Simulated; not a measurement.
The system is Lu2Se3.

```xyz
5
Lattice="4.0506 0.0000 0.0000 -2.0253 3.5079 0.0000 0.0000 0.0000 10.6052" Properties=species:S:1:pos:R:3 pbc="T T T"
Lu    2.0253    1.1693    1.8579
Lu    0.0000    2.3386    8.7473
Se    2.0253    1.1693    7.3811
Se    0.0000    2.3386    3.2241
Se    0.0000    0.0000    0.0000
```

The cell was built by a generator and needn't be a form met in nature.

Base run:

```yaml
Program: an electronic-structure code
Functional: RPBE
Potentials_or_basis: built-in PAW
Cutoff: 420 eV
Density_cutoff: 1680 eV
k_mesh: 6 × 6 × 3
Occupations: fermi-dirac, width 0.05 eV
Spin: no spin polarisation
```

Its results: band gap on the k mesh 2.02 eV, indirect (least direct gap 2.66 eV); pressure 1.8 GPa; largest force 0.164 eV/Å.

Question: The run is repeated on the same cell with these changes: functional from RPBE to PBEsol. What comes out?

Answer: Band gap on the k mesh 1.86 eV, indirect (least direct gap 2.45 eV); pressure -2.4 GPa; largest force 0.273 eV/Å.

PBEsol binds more tightly than RPBE, so the same cell stands under less pressure.

Caveats: spin-orbit coupling is left out, which moves the levels of the heavy elements; this functional lacks dispersion, which binds the layers, so the pressure and a relaxed spacing across them are unreliable; the PAW data sets come from PBE, with cores solved anew for the run's functional, which leaves a small shift of forces and pressure; the potentials were made for another functional, which shifts forces and pressure (some runs).

Not every run made on this cell is shown here.

Wall-clock times with 5 atoms in the input: RPBE band structure, 33 s; PBEsol band structure, 34 s. They ran on 2 threads of Arm Neoverse N1. Launch command: `dft run input.yaml --threads 2 --pin off --max-ram 5632MiB --backend cpu --events-out ev --progress --plain --runs-dir out`. The times give a sense of scale, and aren't a controlled comparison. The hosts were shared, and the program was a development build.
